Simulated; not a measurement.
## A Sn vacancy in rutile SnO2, 71 atoms, charge −4

All numbers come from an electronic-structure code (PAW, plane waves, no spin–orbit coupling) at the single k point (¼, ¼, ¼) without its symmetry partners. The atoms were relaxed with PBEsol in a fixed cell; other functionals are single points on those atoms unless said otherwise. The valence top and gap of the host come from its small cell on a dense mesh, with the band extrema sought between the mesh points, lined up by the mean potential, PBEsol gap 0.92 eV, HSE06 gap 2.75 eV. The charge correction uses an assumed dielectric constant of 12.

Relaxed structure:

```
CELL_PARAMETERS angstrom
9.53809 0.00000 0.00000
0.00000 9.53809 0.00000
0.00000 0.00000 9.63630
ATOMIC_POSITIONS crystal
Sn 0.99982 0.99979 0.00099
Sn 0.99980 0.99979 0.33349
Sn 0.99978 0.99976 0.66600
Sn 0.99980 0.49977 0.99981
Sn 0.99978 0.49978 0.33349
Sn 0.99978 0.49976 0.66717
Sn 0.49979 0.99978 0.99981
Sn 0.49980 0.99975 0.33349
Sn 0.49979 0.99976 0.66717
Sn 0.49988 0.49985 0.00886
Sn 0.49972 0.49969 0.65813
Sn 0.25457 0.25455 0.17092
Sn 0.25452 0.25450 0.49627
Sn 0.24902 0.24900 0.83359
Sn 0.25325 0.74638 0.16611
Sn 0.25317 0.74631 0.50087
Sn 0.25209 0.74749 0.83349
Sn 0.74641 0.25322 0.16611
Sn 0.74633 0.25315 0.50087
Sn 0.74751 0.25206 0.83349
Sn 0.74509 0.74507 0.17070
Sn 0.74503 0.74501 0.49606
Sn 0.75056 0.75054 0.83339
O 0.15333 0.15329 0.00220
O 0.14937 0.14935 0.33355
O 0.15329 0.15325 0.66498
O 0.14418 0.65884 0.99682
O 0.14656 0.65776 0.33348
O 0.14392 0.65904 0.67022
O 0.65889 0.14413 0.99682
O 0.65780 0.14652 0.33348
O 0.65908 0.14389 0.67022
O 0.65504 0.65500 0.99804
O 0.65647 0.65640 0.33330
O 0.65494 0.65490 0.66871
O 0.34465 0.34464 0.99826
O 0.34315 0.34317 0.33367
O 0.34455 0.34454 0.66895
O 0.34052 0.85564 0.99678
O 0.34179 0.85300 0.33351
O 0.34071 0.85540 0.67015
O 0.85565 0.34051 0.99678
O 0.85302 0.34178 0.33350
O 0.85539 0.34071 0.67015
O 0.84631 0.84630 0.00199
O 0.85020 0.85024 0.33344
O 0.84626 0.84625 0.66480
O 0.09609 0.40416 0.16566
O 0.09598 0.40409 0.50137
O 0.09962 0.40562 0.83349
O 0.09783 0.90168 0.16555
O 0.09785 0.90171 0.50143
O 0.09611 0.90346 0.83349
O 0.60306 0.39693 0.15353
O 0.60257 0.39644 0.51346
O 0.59575 0.40382 0.83350
O 0.59546 0.90356 0.16561
O 0.59539 0.90344 0.50133
O 0.59392 0.89993 0.83349
O 0.40420 0.09608 0.16566
O 0.40413 0.09598 0.50136
O 0.40566 0.09961 0.83349
O 0.39699 0.60308 0.15352
O 0.39647 0.60257 0.51349
O 0.40386 0.59575 0.83350
O 0.90173 0.09783 0.16554
O 0.90175 0.09784 0.50144
O 0.90351 0.09610 0.83349
O 0.90361 0.59547 0.16561
O 0.90349 0.59539 0.50133
O 0.89996 0.59391 0.83349
```

Chemical potentials μ are those of reference phases of the elements at zero temperature by the same functional (the usual solids, diamond for C, grey Sn, and the molecules H2, N2, O2, F2, Cl2, Br2 and S8).

```
functional  E(defect) − E(host) − Σ nμ + q·E_VBM (eV)  monopole (eV)  alignment (eV)  formation energy at E_F = VBM (eV)  moment (μB)            wall time, shared host
    PBEsol                                      11.30           2.85            1.82                               15.97  0 (no spin)  4 s on NVIDIA GB200 (relaxation)
     HSE06                                      16.30           2.85            1.96                               21.11  0 (no spin)              17 s on NVIDIA GB200
```

HSE06 one-electron levels near the gap (the ten most localised at most), from the host's valence top, not corrected for the charge's images:

```
level (eV)  spin  filling  atoms sharing it  element of the atom with most weight
     -0.03  both     2.00               7.3                                     O
      0.04  both     2.00               8.5                                     O
      0.16  both     2.00               8.0                                     O
      0.21  both     2.00               7.1                                     O
      0.34  both     2.00              10.0                                     O
      0.37  both     2.00               5.9                                     O
      0.40  both     2.00               9.9                                     O
      0.42  both     2.00              11.0                                     O
      0.54  both     2.00               8.6                                     O
      0.56  both     2.00               7.9                                     O
```

All elements are taken at their own reference at once; growth conditions shift these energies, within the limits that competing phases set.

One k point and a cell of this size can leave errors of several tenths of an eV in such numbers.
